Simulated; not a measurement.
# LaSnAu: settings compared

Run with:

```bash
dft run input.yaml --threads 1 --pin off --max-ram 2560MiB --backend cpu --events-out ev --progress --plain --runs-dir out
```

input.yaml:

```yaml
crystal:
  lattice:
    - [2.366346, 4.098631, 0.0]
    - [-2.366346, 4.098631, 0.0]
    - [0.0, 0.0, 7.527181]
  atoms:
    - { symbol: Sn, position: [0.6667, 0.6666, 0.47249] }
    - { symbol: Sn, position: [0.3334, 0.3333, 0.97249] }
    - { symbol: La, position: [0.0, 0.0, 0.2498] }
    - { symbol: La, position: [0.0, 0.0, 0.7498] }
    - { symbol: Au, position: [0.6667, 0.6666, 0.07] }
    - { symbol: Au, position: [0.3334, 0.3333, 0.57] }
  symmetry: { tolerance: 0.0003 }
kpoints:
  mp_grid: { grid: [5, 5, 3], shift: [0, 0, 0] }
magnetization:
  spin_polarized: false
scf:
  occupations: { method: fermi_dirac }
hamiltonian:
  pseudopotentials: { kind: paw }
  xc: r2scan
basis:
  ecutwfc: 500
output:
  forces: true
  stress: true
  eigenvalues: true
relax:
  max_steps: 40
  cell: {}
```

Origin of the cell: a known structure type with other elements, at an estimated volume, so it need not be a known compound.

The smearing width isn't typed, so it takes its default of 0.1 eV.

Output of this run (shortened):

```
Warning: the atoms were moved onto the symmetric positions of the space group found under crystal.symmetry.tolerance 3.0e-4 (fractional; no operation is sought that the atoms, as they stand i […]
Pseudopotentials: kind: paw
Pseudopotential: Sn, paw, valence charge 14, recommended cutoff 500 eV (meta_gga), Sn.paw
Pseudopotential: La, paw, valence charge 11, recommended cutoff 500 eV (meta_gga), La.paw
Pseudopotential: Au, paw, valence charge 19, recommended cutoff 500 eV (meta_gga), Au.paw
Functional definition: r2SCAN
  exchange = r2scan_x(k0 = k0, k1 = k1, a1 = a1)
  correlation = r2scan_c
Crystal: 6 atoms, lattice volume = 146.009 Å³
Basis set: ecut = 500 eV, 3705 PW (Γ), exchange–correlation on 144×144×240 points (64 copies of the dense FFT grid, shifted against one another)
Bands: 53, of which v1, the nominal top of the filled ones, is band 44 counted from 1 (43 counted from 0)
[… 12 lines left out …]
Initial density: superposition of atomic densities (neutral atoms: chi_scale 0, normalization atom), corrected by the library's trained network
Functional: x = r2scan, c = r2scan; τ floored in thin density (d = 2e-4 eV/Å³)
SCF iter   1: F=—  HF=-50939.002926 eV  Δρ=1.19e-2  dr2=4.15e-1  dr2_τ=5.15e-2
SCF iter   2: F=—  HF=-50939.091270 eV  Δρ=4.22e-3  dr2=3.89e-2  dr2_τ=9.88e-3
SCF iter   3: F=—  HF=-50939.088476 eV  Δρ=1.74e-3  dr2=5.47e-3  dr2_τ=4.00e-4
SCF iter   4: F=—  HF=-50939.089601 eV  Δρ=5.67e-4  dr2=4.79e-4  dr2_τ=2.49e-5
SCF iter   5: F=—  HF=-50939.089900 eV  Δρ=1.23e-4  dr2=2.35e-5  dr2_τ=1.49e-6
SCF iter   6: F=—  HF=-50939.089858 eV  Δρ=3.19e-5  dr2=1.30e-6  dr2_τ=4.59e-8
SCF iter   7: F=—  HF=-50939.089859 eV  Δρ=1.00e-5  dr2=2.00e-7  dr2_τ=8.92e-9
SCF iter   8: F=-50939.089860 eV  HF=-50939.089860 eV  Δρ=2.37e-6  dr2=1.63e-8  dr2_τ=8.12e-10
relax step   1: F+E_penalty+E_count = -50939.089860 eV  Δ(F+E_penalty+E_count) = +0.000e0 eV  max|allowed force component| = 3.318e-1 eV/Å  Δτ_max = 0.0000 Å  P = +6.890 GPa  Ω = 146.009 Å³ […]
relax step   2: F+E_penalty+E_count = -50939.250790 eV  Δ(F+E_penalty+E_count) = -1.609e-1 eV  max|allowed force component| = 5.144e-2 eV/Å  Δτ_max = 0.0469 Å  P = -3.457 GPa  Ω = 164.516 Å³ […]
relax step   3: F+E_penalty+E_count = -50939.349992 eV  Δ(F+E_penalty+E_count) = -9.920e-2 eV  max|allowed force component| = 1.504e-1 eV/Å  Δτ_max = 0.0145 Å  P = -0.654 GPa  Ω = 158.888 Å³ […]
relax step   4: F+E_penalty+E_count = -50939.364598 eV  Δ(F+E_penalty+E_count) = -1.461e-2 eV  max|allowed force component| = 1.695e-1 eV/Å  Δτ_max = 0.0587 Å  P = +0.051 GPa  Ω = 157.639 Å³ […]
relax step   5: F+E_penalty+E_count = -50939.376117 eV  Δ(F+E_penalty+E_count) = -1.152e-2 eV  max|allowed force component| = 9.722e-2 eV/Å  Δτ_max = 0.0132 Å  P = +0.123 GPa  Ω = 157.975 Å³ […]
relax step   6: F+E_penalty+E_count = -50939.382145 eV  Δ(F+E_penalty+E_count) = -6.028e-3 eV  max|allowed force component| = 3.886e-2 eV/Å  Δτ_max = 0.0424 Å  P = +0.016 GPa  Ω = 158.552 Å³ […]
relax step   7: F+E_penalty+E_count = -50939.382625 eV  Δ(F+E_penalty+E_count) = -4.798e-4 eV  max|allowed force component| = 3.824e-3 eV/Å  Δτ_max = 0.0074 Å  P = -0.016 GPa  Ω = 158.607 Å³ […]
relax step   8: F+E_penalty+E_count = -50939.386050 eV  Δ(F+E_penalty+E_count) = -3.425e-3 eV  max|allowed force component| = 3.938e-3 eV/Å  Δτ_max = 0.0000 Å  P = -0.009 GPa  Ω = 158.607 Å³  stress off target by 1.33e-2 GPa […]
SCF 8 converged in 8 iterations: F = -50939.386050 eV  dr2 = 2.12e-11
basis re-selected at this cell: Δ(F+E_penalty+E_count) = -3.425e-3 eV, ΔP = +0.007 GPa vs the last step (what re-selecting the basis moved, of the pressure what is left beyond the Pulay corre […]
SCF converged after 8 iterations
Free energy (F): -50939.386050 eV
Harris-Foulkes:  -50939.386050 eV  (|F-HF|=2.18e-11)
Internal energy: -50939.342273 eV  (E = F + TS)
E sigma→0 (E₀):  -50939.364162 eV
Entropy (-TS):   -0.043776 eV (-7.296 meV/atom)
Fermi energy:    13.508322 eV
--- Per-component energies (eV) ---
  E_band       = -906.637471
  E_kinetic    = 1967.421853
  E_local      = -7621.693110  (includes V_loc(G=0)·N_el)
  E_nonlocal   = 268.997036
  E_hartree    = 3580.805952
  E_xc         = -1451.363160
  E_vxc        = -1147.490792  (∫ρ·V_xc dr)
  E_paw        = -38658.100687  (= ΣΔE_a)
  E_vpaw       = -1608.277356  (= ΣTr[D̂ρ^β])
  E_aug_tail   = 0.001435  (compensation charges beyond the density's cutoff)
  E_vtau       = 72.791513  (kinetic-family band-sum trace: ∫τ·v_τ [+ j·A + Jᵃ·Aᵃ] dr)
  E_ewald      = -9026.666610
  E_core_change = 1.255017  (= ΣΔE_core)
  E_smearing   = -0.043776  (= −TS)
  Σ components = -50939.386050   (vs F -50939.386050, Δ=0.00e0)
--- Forces (eV/Å), atoms counted from 1 ---
  atom   1  Sn    -0.000000    -0.000000    -0.001280
  atom   2  Sn     0.000000     0.000000    -0.001280
  atom   3  La     0.000000     0.000000     0.003939
  atom   4  La     0.000000    -0.000000     0.003939
  atom   5  Au     0.000000    -0.000000    -0.002655
  atom   6  Au     0.000000     0.000000    -0.002655
  max |Σ_I F_I| component: 8.85e-6 eV/Å
--- Stress (GPa, compression-positive) ---
       -0.013275       0.000000      -0.000000
        0.000000      -0.013275       0.000000
       -0.000000       0.000000       0.000481
  P = ⅓ Tr σ = -0.0087 GPa (-0.087 kbar)
--- Relaxed structure (7 steps of the walk, 7 accepted, 1 SCFs on fresh bases) ---
  F+E_penalty+E_count = -50939.386050 eV   max|allowed force component| = 3.938e-3 eV/Å   (the final SCF, on the basis selected at the relaxed cell)
  cell:  # Å, volume = 158.6072 Å³
    - [2.374594, 4.112918, 0.0]
    - [-2.374594, 4.112918, 0.0]
    - [0.0, 0.0, 8.119954]
  atoms:
    - { symbol: Sn, position: [0.666667, 0.666667, 0.482981] }
    - { symbol: Sn, position: [0.333333, 0.333333, 0.982981] }
    - { symbol: La, position: [-2.261e-17, -3.392e-17, 0.257445] }
    - { symbol: La, position: [-2.261e-17, -3.392e-17, 0.757445] }
    - { symbol: Au, position: [0.666667, 0.666667, 0.051864] }
    - { symbol: Au, position: [0.333333, 0.333333, 0.551864] }
```

The same input was run again with these changes:

1. `scf.algorithm` default → direct_min
2. `scf.algorithm` default → density_mixing; `scf.occupations.method` fermi_dirac → tetrahedron_uncorrected
3. `scf.occupations.method` fermi_dirac → tetrahedron_uncorrected
4. `scf.max_iter` default → 5

| run | end | SCF iterations | volume (Å³/atom) | max force component (eV/Å) | gap on mesh (eV) | moment (μB) | ΔE(σ→0) (meV/atom) |
| --- | --- | --- | --- | --- | --- | --- | --- |
| base | converged | 58 | 26.43 | 0.004 | none | – | 0 |
| 1 | converged | 49 | 26.43 | 0.004 | none | – | 0.00 |
| 2 | converged | 62 | 26.40 | 0.004 | none | – | 1.28 |
| 3 | converged | 62 | 26.40 | 0.004 | none | – | 1.28 |
| 4 | SCF not converged | 5 | – | – | – | – | – |

Energies are compared only where functional, datasets, charge and starting cell are the same.

Caveats of the base run: no spin-orbit coupling, though heavy elements are present; the k mesh is coarse if the cell is a metal; the relaxation held the start's symmetry, so the end may be a saddle point.

Run 2: forces and stress under tetrahedra may miss the slope of the energy.
Run 3: forces and stress under tetrahedra may miss the slope of the energy.

Time of the base run: 3.3 min on 1 thread of Arm Neoverse V1, with other jobs on the host, peak memory 0.73 GiB, from the program's own first density.
